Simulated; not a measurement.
Sb started on a B site in zincblende BN, 64 atoms, charge +1

All numbers come from an electronic-structure code (PAW, plane waves, no spin–orbit coupling) at the single k point (¼, ¼, ¼) without its symmetry partners. The atoms were relaxed with PBEsol in a fixed cell; other functionals are single points on those atoms unless said otherwise. The valence top and gap of the host come from its small cell on a dense mesh, with the band extrema sought between the mesh points, lined up by the mean potential, PBEsol gap 4.30 eV, HSE06 gap 5.80 eV. The charge correction uses an assumed dielectric constant of 7.1.

Cell: a = 7.212 Å, b = 7.212 Å, c = 7.212 Å, α = 90.00°, β = 90.00°, γ = 90.00°.

Nearest atoms after relaxation, from the placed atom (for vacancies from the middle of the vacant sites): N at 1.90 Å, N at 1.90 Å, N at 1.90 Å, N at 1.92 Å, B at 2.52 Å, B at 2.52 Å, B at 2.52 Å, B at 2.66 Å.

Chemical potentials μ are those of reference phases of the elements at zero temperature by the same functional (the usual solids, diamond for C, grey Sn, and the molecules H2, N2, O2, F2, Cl2, Br2 and S8).

```tsv
functional	E(defect) − E(host) − Σ nμ + q·E_VBM (eV)	monopole (eV)	alignment (eV)	formation energy at E_F = VBM (eV)	moment (μB)	wall time, shared host
PBEsol	11.41	0.40	0.48	12.29	1.0	50 s on 7 threads of Neoverse-V2 (relaxation)
```

Task: Estimate the formation energy and moment that HSE06 gives on these atoms.

Result: 12.07 eV at E_F = VBM (11.18 eV before the monopole term 0.40 eV and the alignment 0.49 eV), moment 1.0 μB.

Task: How does the monopole term follow by hand for this cubic cell?

Result: q²·α·e²/(4πε₀)/(2εL) with the Madelung constant α = 2.837 and e²/4πε₀ = 14.40 eV·Å: 1 × 2.837 × 14.40 / (2 × 7.1 × 7.212) = 0.40 eV.

HSE06 one-electron levels near the gap (the ten most localised at most), from the host's valence top, not corrected for the charge's images:

```csv
level (eV),spin,filling,atoms sharing it,element of the atom with most weight
-0.12,up,1.00,45.9,spread
-0.12,up,1.00,45.9,spread
-0.07,down,1.00,43.0,spread
-0.07,down,1.00,43.1,spread
4.40,up,1.00,8.1,Sb
```

All elements are taken at their own reference at once; growth conditions shift these energies, within the limits that competing phases set.

One k point and a cell of this size can leave errors of several tenths of an eV in such numbers.
